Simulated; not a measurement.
# Calculated with an electronic-structure code: Cs2GeAs2, relaxation

input.yaml:

```yaml
crystal:
  lattice:
    - [-0.04048223, 0.008848, 6.97923277]
    - [7.29005524, -3.88938754, 3.44202742]
    - [7.30831693, 3.84727119, -3.52736408]
  atoms:
    - { symbol: Cs, position: [0.346315, 0.010739, 0.698731] }
    - { symbol: Cs, position: [0.661327, 0.997573, 0.313474] }
    - { symbol: Cs, position: [0.155435, 0.702602, 0.018678] }
    - { symbol: Cs, position: [0.834626, 0.312233, 0.982077] }
    - { symbol: Ge, position: [0.252334, 0.514573, 0.49029] }
    - { symbol: Ge, position: [0.75814, 0.504107, 0.497979] }
    - { symbol: As, position: [0.336469, 0.773749, 0.42783] }
    - { symbol: As, position: [0.671477, 0.236261, 0.566916] }
    - { symbol: As, position: [0.15437, 0.431906, 0.779906] }
    - { symbol: As, position: [0.831824, 0.572038, 0.233539] }
kpoints:
  mp_grid: { grid: [4, 3, 3], shift: [0.5, 0.5, 0.0] }
magnetization:
  spin_polarized: false
scf:
  occupations: { method: fermi_dirac }
  lower_state_search: "off"
hamiltonian:
  pseudopotentials: { kind: paw }
  xc: r2scan
basis:
  ecutwfc: 500
  fft_grid_basis: typed
relax:
  max_steps: 80
  cell: { p_target: 5.0 }
  f_tol: 0.03
output:
  forces: true
  stress: true
  eigenvalues: true
  populations: true
  elf: true
  write_potential: true
  volumetric_format: npy
  dos:
    e_range: [-12, 8]
    de: 0.05
    projected: { site_lists: { As: [As], Cs: [Cs], Ge: [Ge] } }
  write_density: true
  bader: false
checkpoint:
  read: saved_state
```

Run with:

```bash
dft run input.yaml --threads 2 --pin off --max-ram 2560MiB --backend cpu --events-out ev --progress --plain --runs-dir out
```

Origin of the cell: a known structure type with other elements, at an estimated volume, so it need not be a known compound.

The smearing width isn't typed, so it takes its default of 0.1 eV.

The saved state is a converged single point of the same cell.

Steps («new basis» is an SCF on plane waves selected anew at the same cell):

```json
{"step": "1", "ΔH (meV/atom)": "0.0", "max force component (eV/Å)": "1.140", "P (GPa)": "-2.57", "volume (Å³)": "394.56", "SCF iterations": "6", "step was": "accepted"}
{"step": "2", "ΔH (meV/atom)": "-215.3", "max force component (eV/Å)": "0.369", "P (GPa)": "1.71", "volume (Å³)": "347.67", "SCF iterations": "7", "step was": "accepted"}
{"step": "3", "ΔH (meV/atom)": "-258.2", "max force component (eV/Å)": "0.473", "P (GPa)": "5.65", "volume (Å³)": "310.89", "SCF iterations": "7", "step was": "accepted"}
{"step": "4", "ΔH (meV/atom)": "-262.1", "max force component (eV/Å)": "0.135", "P (GPa)": "5.20", "volume (Å³)": "312.65", "SCF iterations": "7", "step was": "accepted"}
{"step": "5", "ΔH (meV/atom)": "-263.9", "max force component (eV/Å)": "0.079", "P (GPa)": "4.91", "volume (Å³)": "313.87", "SCF iterations": "6", "step was": "accepted"}
{"step": "6", "ΔH (meV/atom)": "-266.7", "max force component (eV/Å)": "0.223", "P (GPa)": "4.58", "volume (Å³)": "314.95", "SCF iterations": "7", "step was": "accepted"}
{"step": "7", "ΔH (meV/atom)": "-272.1", "max force component (eV/Å)": "0.346", "P (GPa)": "4.43", "volume (Å³)": "312.17", "SCF iterations": "8", "step was": "accepted"}
{"step": "8", "ΔH (meV/atom)": "-286.9", "max force component (eV/Å)": "0.344", "P (GPa)": "4.62", "volume (Å³)": "306.14", "SCF iterations": "8", "step was": "accepted"}
{"step": "9", "ΔH (meV/atom)": "-292.9", "max force component (eV/Å)": "0.367", "P (GPa)": "5.06", "volume (Å³)": "297.62", "SCF iterations": "8", "step was": "accepted"}
{"step": "10", "ΔH (meV/atom)": "-296.8", "max force component (eV/Å)": "0.092", "P (GPa)": "4.98", "volume (Å³)": "296.70", "SCF iterations": "6", "step was": "accepted"}
{"step": "11", "ΔH (meV/atom)": "-297.0", "max force component (eV/Å)": "0.012", "P (GPa)": "4.98", "volume (Å³)": "296.60", "SCF iterations": "6", "step was": "accepted"}
{"step": "12", "ΔH (meV/atom)": "-296.6", "max force component (eV/Å)": "0.012", "P (GPa)": "4.97", "volume (Å³)": "296.60", "SCF iterations": "7", "step was": "new basis"}
{"step": "13", "ΔH (meV/atom)": "-296.6", "max force component (eV/Å)": "0.002", "P (GPa)": "4.99", "volume (Å³)": "296.37", "SCF iterations": "6", "step was": "accepted"}
{"step": "14", "ΔH (meV/atom)": "-296.6", "max force component (eV/Å)": "0.002", "P (GPa)": "4.99", "volume (Å³)": "296.37", "SCF iterations": "5", "step was": "new basis"}
```

Step 1, with forces in eV/Å:

```xyz
10
Lattice="-0.040 0.009 6.979 7.290 -3.889 3.442 7.308 3.847 -3.527" Properties=species:S:1:pos:R:3:forces:R:3 pbc="T T T" step=1
Cs    5.171    2.650   -0.011    0.231   -0.217    0.014
Cs    9.537   -2.668    6.943   -0.300    0.169   -0.003
Cs    5.252   -2.659    3.437    0.020    0.052    0.050
Cs    9.420    2.571    3.436   -0.128   -0.123   -0.055
Ge    7.324   -0.113    1.803   -0.003    0.544   -0.338
Ge    7.284   -0.038    5.270    0.146    0.167   -0.208
As    8.754   -1.360    3.502   -0.899    0.747   -0.009
As    5.838    1.268    3.500    1.140   -1.029   -0.139
As    8.842    1.322   -0.187   -1.137   -1.062    0.580
As    5.843   -1.319    6.951    0.931    0.752    0.108
```

Step 2, with forces in eV/Å:

```xyz
10
Lattice="-0.015 0.020 6.644 7.018 -3.730 3.296 7.020 3.705 -3.326" Properties=species:S:1:pos:R:3:forces:R:3 pbc="T T T" step=2
Cs    4.968    2.564    0.007    0.116   -0.110   -0.007
Cs    9.186   -2.569    6.636   -0.209    0.090    0.016
Cs    5.029   -2.573    3.294   -0.022   -0.013    0.031
Cs    9.095    2.514    3.320   -0.025   -0.003   -0.016
Ge    7.068   -0.028    1.676    0.073    0.143   -0.220
Ge    7.038   -0.021    5.013    0.033    0.071   -0.207
As    8.361   -1.230    3.351    0.322   -0.217   -0.056
As    5.710    1.152    3.326   -0.130    0.209   -0.012
As    8.412    1.185   -0.040    0.019    0.023    0.369
As    5.707   -1.194    6.653   -0.178   -0.193    0.102
```

Step 3, with forces in eV/Å:

```xyz
10
Lattice="-0.002 0.025 6.306 6.850 -3.593 3.139 6.846 3.582 -3.140" Properties=species:S:1:pos:R:3:forces:R:3 pbc="T T T" step=3
Cs    4.862    2.470    0.013    0.088   -0.011   -0.028
Cs    8.935   -2.469    6.317   -0.124   -0.030    0.024
Cs    4.884   -2.488    3.143    0.015   -0.004    0.040
Cs    8.901    2.455    3.177   -0.016    0.045    0.044
Ge    6.908    0.001    1.583   -0.259   -0.393    0.330
Ge    6.886   -0.009    4.738    0.010    0.035    0.089
As    8.257   -1.233    3.180   -0.113    0.048   -0.072
As    5.525    1.193    3.155    0.079    0.059    0.081
As    8.238    1.178    0.046    0.283    0.311   -0.473
As    5.525   -1.196    6.331    0.038   -0.060   -0.035
```

Step 4, with forces in eV/Å:

```xyz
10
Lattice="-0.088 0.008 6.359 6.912 -3.515 3.084 7.012 3.540 -3.265" Properties=species:S:1:pos:R:3:forces:R:3 pbc="T T T" step=4
Cs    4.882    2.388   -0.096    0.087   -0.012   -0.020
Cs    9.042   -2.388    6.304   -0.064   -0.013    0.021
Cs    4.832   -2.373    3.069    0.074    0.007    0.014
Cs    9.088    2.373    3.130   -0.052    0.022    0.018
Ge    6.989    0.014    1.512   -0.050   -0.131    0.125
Ge    6.935   -0.014    4.691    0.048    0.051    0.040
As    8.292   -1.241    3.120   -0.056   -0.021    0.005
As    5.652    1.257    3.095   -0.040    0.016   -0.065
As    8.333    1.216   -0.059    0.095    0.135   -0.068
As    5.591   -1.231    6.280   -0.043   -0.054   -0.069
```

Step 5, with forces in eV/Å:

```xyz
10
Lattice="-0.135 0.005 6.379 6.876 -3.511 3.046 7.037 3.561 -3.327" Properties=species:S:1:pos:R:3:forces:R:3 pbc="T T T" step=5
Cs    4.921    2.408   -0.172   -0.040    0.007   -0.007
Cs    8.945   -2.391    6.299    0.044    0.000    0.014
Cs    4.839   -2.378    3.018   -0.023   -0.002   -0.008
Cs    9.024    2.404    3.110    0.031    0.002    0.006
Ge    6.967    0.009    1.468    0.019    0.025   -0.002
Ge    6.898    0.012    4.663    0.007    0.017   -0.024
As    8.258   -1.228    3.097    0.023    0.004    0.015
As    5.612    1.259    3.035   -0.023   -0.038   -0.030
As    8.346    1.240   -0.099   -0.062   -0.079    0.065
As    5.525   -1.223    6.226    0.024    0.064   -0.028
```

Step 6, with forces in eV/Å:

```xyz
10
Lattice="-0.271 -0.004 6.410 6.802 -3.490 2.924 7.122 3.584 -3.489" Properties=species:S:1:pos:R:3:forces:R:3 pbc="T T T" step=6
Cs    4.944    2.427   -0.366   -0.113    0.038    0.012
Cs    8.795   -2.382    6.240    0.116   -0.002   -0.001
Cs    4.774   -2.349    2.854   -0.079   -0.029   -0.020
Cs    8.968    2.415    3.030    0.078    0.001   -0.027
Ge    6.931    0.012    1.347    0.097    0.180   -0.223
Ge    6.808    0.040    4.539   -0.031   -0.013   -0.002
As    8.184   -1.219    3.001    0.107    0.001    0.042
As    5.552    1.285    2.873   -0.038   -0.070   -0.022
As    8.350    1.264   -0.217   -0.069   -0.159    0.223
As    5.405   -1.206    6.070   -0.067    0.053    0.017
```

Step 7, with forces in eV/Å:

```xyz
10
Lattice="-0.548 -0.015 6.424 6.587 -3.460 2.647 7.229 3.641 -3.792" Properties=species:S:1:pos:R:3:forces:R:3 pbc="T T T" step=7
Cs    4.934    2.491   -0.742   -0.156    0.126    0.105
Cs    8.417   -2.369    6.053    0.163   -0.074   -0.100
Cs    4.609   -2.331    2.502   -0.059   -0.128    0.076
Cs    8.752    2.474    2.822    0.043    0.073   -0.163
Ge    6.800    0.037    1.047    0.149    0.309   -0.188
Ge    6.551    0.087    4.277   -0.049   -0.047   -0.195
As    7.968   -1.170    2.771    0.329   -0.092    0.081
As    5.373    1.304    2.530   -0.217    0.015   -0.019
As    8.311    1.318   -0.455   -0.102   -0.301    0.346
As    5.059   -1.170    5.720   -0.102    0.119    0.056
```

Step 8, with forces in eV/Å:

```xyz
10
Lattice="-0.709 -0.006 6.376 6.288 -3.529 2.448 7.106 3.737 -3.931" Properties=species:S:1:pos:R:3:forces:R:3 pbc="T T T" step=8
Cs    4.860    2.674   -0.926   -0.133    0.085    0.082
Cs    7.918   -2.486    5.849    0.113   -0.083   -0.087
Cs    4.462   -2.486    2.290   -0.047   -0.096    0.094
Cs    8.324    2.644    2.633    0.002    0.050   -0.110
Ge    6.556    0.055    0.858    0.062    0.344    0.014
Ge    6.215    0.105    4.066   -0.043   -0.206   -0.166
As    7.740   -1.107    2.600    0.237   -0.046    0.218
As    5.013    1.241    2.311   -0.167    0.089   -0.171
As    8.132    1.281   -0.595    0.049   -0.142    0.337
As    4.623   -1.072    5.496   -0.074    0.004   -0.211
```

Step 9, with forces in eV/Å:

```xyz
10
Lattice="-0.823 0.003 6.330 6.010 -3.595 2.299 6.939 3.793 -4.024" Properties=species:S:1:pos:R:3:forces:R:3 pbc="T T T" step=9
Cs    4.734    2.830   -1.026    0.016   -0.077    0.007
Cs    7.467   -2.631    5.654    0.003    0.021   -0.009
Cs    4.302   -2.653    2.174   -0.016    0.101   -0.014
Cs    7.917    2.798    2.458   -0.005   -0.083    0.023
Ge    6.305    0.049    0.734    0.068    0.367    0.049
Ge    5.903    0.115    3.887    0.010   -0.347    0.035
As    7.537   -1.050    2.479   -0.061   -0.012    0.270
As    4.669    1.188    2.143   -0.008    0.098   -0.277
As    7.945    1.192   -0.687    0.092    0.131    0.259
As    4.249   -0.993    5.315   -0.099   -0.199   -0.344
```

Step 10, with forces in eV/Å:

```xyz
10
Lattice="-0.830 -0.008 6.378 6.009 -3.685 2.322 6.844 3.692 -4.062" Properties=species:S:1:pos:R:3:forces:R:3 pbc="T T T" step=10
Cs    4.678    2.693   -1.038    0.029    0.004   -0.002
Cs    7.420   -2.726    5.696   -0.019   -0.004    0.003
Cs    4.265   -2.718    2.156    0.007   -0.013   -0.004
Cs    7.836    2.682    2.503    0.003    0.012    0.000
Ge    6.260   -0.020    0.737    0.001   -0.092   -0.029
Ge    5.846   -0.012    3.922    0.006    0.071    0.020
As    7.474   -1.143    2.520    0.009    0.009   -0.009
As    4.627    1.101    2.138   -0.011    0.020    0.007
As    7.889    1.109   -0.666    0.022    0.012   -0.020
As    4.218   -1.138    5.324   -0.047   -0.019    0.034
```

Step 14, with forces in eV/Å:

```xyz
10
Lattice="-0.833 -0.001 6.363 6.022 -3.677 2.309 6.860 3.686 -4.053" Properties=species:S:1:pos:R:3:forces:R:3 pbc="T T T" step=14
Cs    4.696    2.689   -1.038    0.001    0.000    0.000
Cs    7.433   -2.715    5.677   -0.001    0.000    0.000
Cs    4.277   -2.713    2.145    0.001    0.000    0.000
Cs    7.851    2.687    2.494    0.001    0.000    0.000
Ge    6.273   -0.029    0.729   -0.002   -0.002   -0.001
Ge    5.857    0.003    3.911   -0.002   -0.001    0.000
As    7.491   -1.134    2.515    0.001    0.002    0.001
As    4.638    1.106    2.125    0.002    0.001   -0.001
As    7.909    1.106   -0.666   -0.001    0.001   -0.001
As    4.221   -1.132    5.306    0.000    0.000    0.001
```

| Quantity | Value |
| --- | --- |
| Enthalpy lowered by | 296.6 meV/atom |
| Volume change | -24.89 % |
| Final pressure | 4.99 GPa |
| Relaxation steps listed | 14 |

It ran for 19 min on 2 threads of Arm Neoverse V2 (shared host), peak memory 2.2 GiB, from a saved density.
